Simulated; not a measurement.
This input for GdCl₃ (BiF3-type structure) was spoiled on purpose:

```yaml
crystal:
  lattice:
    - [0.0, 3.4922934087, 3.4922934087]
    - [3.4922934087, 0.0, 3.4922934087]
    - [3.4922934087, 3.4922934087, 0.0]
  atoms:
    - { symbol: Gd, position: [0.0, 0.0, 0.0], spin: 7.0 }
    - { symbol: Cl, position: [0.5, 0.5, 0.5] }
    - { symbol: Cl, position: [0.25, 0.25, 0.25] }
    - { symbol: Cl, position: [0.75, 0.75, 0.75] }
basis:
  ecutwfc: 420
  ecutrho_ratio: 4
kpoints:
  mp_grid: { grid: [10, 10, 10] }
hamiltonian:
  xc: pbe
scf:
  occupations: { method: gaussian, width: 0.05 }
  max_iter: 100
output:
  forces: true
  stress: true
magnetization:
  spin_polarized: true
total_charge: 4
```

Launched as:
```sh
dft run input.yaml --threads 2 --pin off --max-ram 2662MiB --backend cpu --events-out ev --progress --plain --runs-dir out
```

What the program printed:

```
SCF iter   1: F=—  HF=-12650.146681 eV  |F-HF|=—  |Δ(HF+E_count)|=         —  Δρ=2.45e-1 (↑2.24e-1 ↓2.45e-1)  dr2=4.15e2  dr2_m=1.64e0  M=7.218 μB ∫|m|=8.297 μB  β_m=0.30  ethr=3.10e-3  ⟨swp⟩=4.6  Hψ=11363  notcnv=0
Mixer restart at iter 1: flushing history
SCF iter   2: F=—  HF=-12615.528015 eV  |F-HF|=—  |Δ(HF+E_count)|=    3.46e1  Δρ=8.32e-2 (↑6.35e-2 ↓8.32e-2)  dr2=3.27e1  dr2_m=2.45e-1  M=5.875 μB ∫|m|=6.390 μB  β_m=0.33  ethr=3.10e-3  ⟨swp⟩=4.2  Hψ=8003  notcnv=0  defer=137
SCF iter   3: F=—  HF=-12607.491722 eV  |F-HF|=—  |Δ(HF+E_count)|=    8.04e0  Δρ=5.33e-2 (↑4.52e-2 ↓5.33e-2)  dr2=1.48e1  dr2_m=7.65e-2  M=5.748 μB ∫|m|=6.573 μB  β_m=0.41  ethr=3.10e-3  ⟨swp⟩=3.4  Hψ=5680  notcnv=0  defer=183
SCF iter   4: F=—  HF=-12602.631267 eV  |F-HF|=—  |Δ(HF+E_count)|=    4.86e0  Δρ=3.06e-2 (↑3.06e-2 ↓2.15e-2)  dr2=5.73e0  dr2_m=8.24e-2  M=5.838 μB ∫|m|=6.832 μB  β_m=0.41  ethr=3.10e-3  ⟨swp⟩=3.6  Hψ=5994  notcnv=0  defer=167
SCF iter   5: F=—  HF=-12601.563225 eV  |F-HF|=—  |Δ(HF+E_count)|=    1.07e0  Δρ=2.64e-2 (↑1.58e-2 ↓2.64e-2)  dr2=9.35e-1  dr2_m=1.81e-1  M=5.805 μB ∫|m|=7.237 μB  β_m=0.30  ethr=3.10e-3  ⟨swp⟩=3.2  Hψ=5797  notcnv=0  defer=177
SCF iter   6: F=—  HF=-12603.375662 eV  |F-HF|=—  |Δ(HF+E_count)|=    1.81e0  Δρ=2.50e-2 (↑1.13e-2 ↓2.50e-2)  dr2=2.81e-1  dr2_m=2.11e-1  M=5.727 μB ∫|m|=7.781 μB  β_m=0.34  ethr=2.67e-3  ⟨swp⟩=2.9  Hψ=4376  notcnv=0  defer=178
SCF iter   7: F=—  HF=-12606.135033 eV  |F-HF|=—  |Δ(HF+E_count)|=         —  Δρ=3.77e-2 (↑2.86e-2 ↓3.77e-2)  dr2=2.79e-1  dr2_m=8.07e-1  M=3.026 μB ∫|m|=10.814 μB  β_m=1.00  ethr=8.03e-4  ⟨swp⟩=3.6  Hψ=5270  notcnv=0  defer=178
...
SCF iter  20: F=—  HF=-12605.907419 eV  |F-HF|=—  |Δ(HF+E_count)|=         —  Δρ=1.75e-5 (↑1.75e-5 ↓4.42e-6)  dr2=5.14e-7  dr2_m=6.16e-8  M=3.000 μB ∫|m|=10.863 μB  β_m=0.88  ethr=1.61e-8  ⟨swp⟩=5.5  Hψ=6923  notcnv=0  defer=138
SCF iter  21: F=—  HF=-12605.907419 eV  |F-HF|=—  |Δ(HF+E_count)|=   1.18e-7  Δρ=4.67e-6 (↑4.67e-6 ↓2.90e-6)  dr2=3.83e-8  dr2_m=3.52e-9  M=3.000 μB ∫|m|=10.863 μB  β_m=0.83  ethr=1.47e-9  ⟨swp⟩=2.1  Hψ=4355  notcnv=0  defer=139
SCF iter  22: F=—  HF=-12605.907419 eV  |F-HF|=—  |Δ(HF+E_count)|=   8.04e-8  Δρ=4.56e-6 (↑4.56e-6 ↓1.11e-6)  dr2=4.77e-8  dr2_m=3.83e-9  M=3.000 μB ∫|m|=10.863 μB  β_m=0.83  ethr=1.09e-10  ⟨swp⟩=2.4  Hψ=3534  notcnv=0  defer=139
SCF iter  23: F=-12605.907419 eV  HF=-12605.907419 eV  |F-HF|=3.82e-8  |Δ(HF+E_count)|=   2.50e-8  Δρ=4.11e-6 (↑4.11e-6 ↓6.61e-7)  dr2=4.90e-8  dr2_m=2.88e-9  M=3.000 μB ∫|m|=10.863 μB  ethr=1.09e-10  ⟨swp⟩=1.9  Hψ=6974  notcnv=0
```

```
SCF 1 converged in 23 iterations: F = -12605.907419 eV  dr2 = 4.90e-8
SCF converged after 23 iterations
Magnetization: 3.0000 μB (19.0000 up, 16.0000 down)
Absolute magnetization: 10.8633 μB (∫|ρ↑−ρ↓|, with the PAW one-centre terms)
Per-site moments (μB) at R_I (Å): [(6.91947, 1.24757), (-1.54116, 1.24757), (-1.08227, 1.24757), (-1.08227, 1.24757)]
Free energy (F): -12605.907419 eV
E sigma→0 (E₀):  -12605.905731 eV
Entropy (-TS):   -0.003377 eV (-0.844 meV/atom)
Fermi energy:    6.002421 eV
--- Forces (eV/Å), atoms counted from 1 ---
  atom   1  Gd     0.00000000     0.00000000     0.00000000
  atom   2  Cl     0.00000000     0.00000000     0.00000000
  atom   3  Cl     0.00000000     0.00000000     0.00000000
  atom   4  Cl     0.00000000     0.00000000     0.00000000
--- Stress (GPa, compression-positive) ---
       12.117447       0.000000       0.000000
        0.000000      12.117447       0.000000
        0.000000       0.000000      12.117447
  P = ⅓ Tr σ = 12.1174 GPa (121.174 kbar)
```

Problem. What is wrong with it?

Solution. A charge that the system can't hold. Against the sound input: total_charge: 4 (the cap on iterations is only a precaution).

The run converged all the same; its pressure of 12 GPa shows the fault against the sound run's. The net charge is balanced by a uniform background. It ran for 17 s on 2 threads of Arm Neoverse V2, on a shared host, peak memory 0.53 GiB. The run before the change (PBE, 420 eV, 10×10×10 mesh) gave:

| run | P (GPa) | gap on the mesh (eV) | cell moment (μB) | largest force component (eV/Å) |
| --- | --- | --- | --- | --- |
| sound | 0.0 | 0.74 | 7.00 | 0.000 |
| spoiled | 12.1 | metal | 3.00 | 0.000 |

The two runs also differ in their start: the sound one had the moments 7.57, 0.00, 0.00, 0.00 μB typed, and went on from the state of an earlier run.

The start was a prototype's sites filled with these elements. The Crystallography Open Database lists the compound in space group P63/m, so this is a trial structure.

Of that run: Semilocal functionals without a U place occupied f levels too high and empty ones too low, so gaps that touch them come out too small. The moments were started parallel, and the real magnetic order may be another.
